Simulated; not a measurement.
Method: DFT PBE, scalar-relativistic, plane waves, PAW. All cells share a 420 eV cutoff and Γ-centred k meshes spaced at most about 0.3 Å⁻¹ (about 0.25 or finer for metals, 2π included). Collinear spin in cells that started with moments and kept them past the coarse steps, no spin elsewhere.

These are static total energies at zero pressure. All come from trial cells, and lower structures may exist.

Question: Order these relaxed structures of TiW3C4 by energy, lowest first, with the energy over the lowest of them.
1.

```xyz
8
Lattice="-2.1802 2.1802 4.3564 2.1802 -2.1802 4.3564 2.1802 2.1802 -4.3564" Properties=species:S:1:pos:R:3 pbc="T T T"
Ti    0.0000    0.0000    0.0000
W     2.1802    0.0000    2.1782
W     0.0000    2.1802    2.1782
W     0.0000    0.0000    4.3564
C     2.1802    0.0000    0.0000
C     0.0000    0.0000    6.5616
C     0.0000    2.1802    0.0000
C     0.0000    0.0000    2.1512
```

2.

```xyz
8
Lattice="2.9395 0.0000 0.0000 -1.4698 2.5457 0.0000 0.0000 0.0000 11.3035" Properties=species:S:1:pos:R:3 pbc="T T T"
Ti    0.0000    0.0000    5.6517
W     0.0000    0.0000    8.4505
W     0.0000    0.0000    0.0000
W     0.0000    0.0000    2.8530
C     1.4698    0.8486    9.8962
C     1.4698    0.8486    1.4072
C     1.4698    0.8486    4.1961
C     1.4698    0.8486    7.1074
```

3.

```xyz
8
Lattice="3.0901 0.0000 0.0000 0.0000 3.0901 0.0000 0.0000 0.0000 8.6948" Properties=species:S:1:pos:R:3 pbc="T T T"
Ti    1.5451    1.5451    0.0000
W     0.0000    0.0000    6.5829
W     0.0000    0.0000    2.1119
W     1.5451    1.5451    4.3474
C     0.0000    0.0000    0.0000
C     1.5451    1.5451    2.1521
C     0.0000    0.0000    4.3474
C     1.5451    1.5451    6.5426
```

Answer: 2 (0 meV/atom), 1 (60 meV/atom), 3 (84 meV/atom). Forms: 2 Ti and W ordered on tungsten carbide sites, P-6m2, moments up to 0.3 μB; 1 Ti and W ordered on rock salt sites, I4/mmm, no spin; 3 Ti and W ordered on rock salt sites, P4/mmm, no spin. Counting C atoms around Ti and W (those within 1.25 times the shortest such distance or 1.15 times the sum of covalent radii): cell 2 has Ti 6, W 6; cell 1 has Ti 6, W 6; cell 3 has Ti 6, W 6.

These runs have no spin–orbit coupling, which can matter for W. The magnetic state reached may not be the lowest. Cells relaxed within their symmetry can be saddle points. Some candidate types were left out of the draw beforehand, so a known form may be missing.

Run times: 3 of the runs behind this (PBE cell relaxation; inputs of 8 atoms) needed 2.1 to 6 min of wall time each, on one thread of Arm Neoverse V2. Launch command: `dft run input.yaml --threads 1 --pin off --max-ram 2560MiB --backend cpu --events-out ev --progress --plain --runs-dir out`. The hosts were shared with other jobs. The program was a development build.
